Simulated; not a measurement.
Three cubic perovskite compounds, relaxed with r2SCAN in a PAW code. Spin-unpolarised throughout; all numbers are computed.

| compound | a (Å) |
| --- | --- |
| BaZrO₃ | 4.205 |
| PbZrO₃ | 4.160 |
| BaHfO₃ | 4.177 |

(1) What is the misfit strain of a coherent BaZrO₃ film on BaHfO₃?

(2) By Vegard's law, which share x of PbZrO₃ in (BaZrO₃)₁₋ₓ(PbZrO₃)ₓ matches the substrate?

Answers

(1) ε∥ = (a_sub − a_film)/a_film = (4.177 − 4.205)/4.205 = -0.67 %: the film is in compression in the plane. The functional's errors in lattice constants, up to about 1 %, are as large as this misfit, so measured constants can give another size or sign.

(2) (1 − x) × 4.205 + x × 4.160 = 4.177 gives x = (4.177 − 4.205)/(4.160 − 4.205) = 0.622.

Run times: 14 timed runs behind this took 0.8 to 12 s of wall time each (median 4.2 s), on 2 to 4 threads of various AMD EPYC and Intel Xeon processors. Shared hosts; development build.
